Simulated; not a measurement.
Structure search for Cu₃O₂

Computed with DFT PBE, scalar-relativistic, plane waves, PAW. Settings: cutoff 420 eV, Γ-centred meshes spaced at most about 0.3 Å⁻¹, and about 0.25 Å⁻¹ or finer for metals (2π included), Gaussian smearing. Spin is collinear in cells that carry moments; the others ran without spin or lost their moments.

Energies over the elements count from the elements' standard structures at the same level (O₂ as a molecule), with no fitted energy shifts.

These are static total energies at zero pressure. The comparison covers the computed candidates alone. No dispersion correction is applied, so the spacing and binding between layers, chains or molecules are poorly described (P6/mmm at 16.5 Å³/atom), and this can change margins and order among such cells. In R-3m at 13.4 Å³/atom, I4/mmm, R-3m at 10.3 Å³/atom, P-3m1, P6/mmm at 14.2 Å³/atom and others an odd number of electrons in the primitive cell allows no gap without spin; a larger cell or a magnetic state could open one. A magnetic state wasn't ruled out in cells without spin, among them R-3m at 13.4 Å³/atom, I4/mmm, R-3m at 10.3 Å³/atom, P-3m1. No Hubbard U is applied to the 3d shell of Cu. The magnetic state reached may not be the lowest.

Invented guesses and database cells were relaxed alike, and ends that match in structure, energy and magnetic state were merged. ΔE counts from the first row. Coordination counts O atoms around Cu (those within 1.25 times the shortest such distance or 1.15 times the sum of covalent radii; a plus sign parts nearer from farther groups; the shortest distance is added where it is long for a bond; a slash parts the counts of unlike sites). The ends were matched against large subsets of the Crystallography Open Database and the Materials Project, so a missing match doesn't prove that a structure is unreported.

```
#                           reached from              type and space group  atoms  Å³/atom     coordination  ΔE (meV/atom)  gap on mesh (eV)           moments       in databases
1  Ni3S2 type (R32), changed on relaxing                    R-3m (No. 166)      5     13.4             Cu 2              0              0.00              none           no match
2               a Materials Project cell                  I4/mmm (No. 139)      5     12.1           Cu 2/4             85              0.00              none  Materials Project
3           anti-tetradymite type (R-3m)  anti-tetradymite, R-3m (No. 166)      5     10.3           Cu 3/6            133              0.00              none           no match
4   anti-A-type sesquioxide type (P-3m1)                   P-3m1 (No. 164)      5     10.3           Cu 3/6            165              0.00              none           no match
5                            random cell                  P6/mmm (No. 191)      5     14.2             Cu 4            196              0.00              none           no match
6                            random cell                   P-6m2 (No. 187)      5     16.5           Cu 1+2            238              0.00  parallel, 0.2 μB           no match
7                            random cell                  P6/mmm (No. 191)      5     16.5  Cu 4 from 2.5 Å           1268              0.00              none           no match
```

The lowest: Space group R-3m (No. 166), trigonal, a = 5.926 Å, c = 6.587 Å. Cu is surrounded by 2 O at 1.82 Å; around O lie 3 Cu at 1.82 Å. Its energy over the elements is −0.39 eV/atom. Whether it is stable depends on the other phases of the system, which aren't compared here. It is an invented cell; the lowest one relaxed from a database has space group I4/mmm (No. 139) and lies 85 meV/atom higher.

```
CELL_PARAMETERS angstrom
2.96300 1.71069 2.19579
-2.96300 1.71069 2.19579
0.00000 -3.42138 2.19579
ATOMIC_POSITIONS crystal
Cu 0.50000 0.00000 0.00000
Cu 0.00000 0.50000 0.00000
Cu 0.00000 0.00000 0.50000
O 0.26297 0.26297 0.26297
O 0.73703 0.73703 0.73703
```

The second: Space group I4/mmm (No. 139), tetragonal, a = 4.067 Å, c = 7.339 Å. Around Cu on a site of symmetry -4m2 lie 2 O at 1.83 Å; Cu on a site of symmetry 4/mmm has 4 O at 2.03 Å; O is surrounded by 2 Cu at 1.83 Å and 2 Cu at 2.03 Å. Counting O atoms around Cu, the first has Cu 2 and the second has Cu 2/4. Cells relaxed within their symmetry can be saddle points.

```cif
data_structure
_symmetry_space_group_name_H-M 'I4/mmm'
_symmetry_Int_Tables_number 139
_cell_length_a 4.0670
_cell_length_b 4.0670
_cell_length_c 7.3395
_cell_angle_alpha 90.000
_cell_angle_beta 90.000
_cell_angle_gamma 90.000
_cell_volume 121.40
loop_
_atom_site_label
_atom_site_type_symbol
_atom_site_symmetry_multiplicity
_atom_site_Wyckoff_symbol
_atom_site_fract_x
_atom_site_fract_y
_atom_site_fract_z
_atom_site_occupancy
Cu1 Cu 4 d 0.50000 0.00000 0.25000 1
Cu2 Cu 2 a 0.00000 0.00000 0.00000 1
O1 O 4 c 0.50000 0.00000 0.00000 1
```

Some candidate types were left out of the draw beforehand, so a known form may be missing.

The ranking favours linear copper. The lowest cell has only two-coordinate Cu, and the next combines linear with four-coordinate sites, while three- and six-coordinate Cu costs more. Mixing of Cu 3d and 4s states stabilises short, collinear bonds to oxygen in Cu(I), which probably drives this order. P-6m2 breaks any simple rule that fewer neighbours are better, and the highest P6/mmm cell lacks normal Cu–O bonds altogether.

The composition formally requires two Cu(I) for each Cu(II). I4/mmm offers matching sites, with linear bonds of 1.83 Å and a four-coordinate site at 2.03 Å, whereas the equivalent Cu atoms in the lowest R-3m cell must share the hole. Semilocal exchange tends to favour such a shared hole over a localised 3d⁹ state, so the 85 meV/atom preference for R-3m may be overstated, and the metallic character is no firm prediction. The negative energy over the elements leaves open disproportionation into Cu₂O and CuO, the decisive test for this composition.
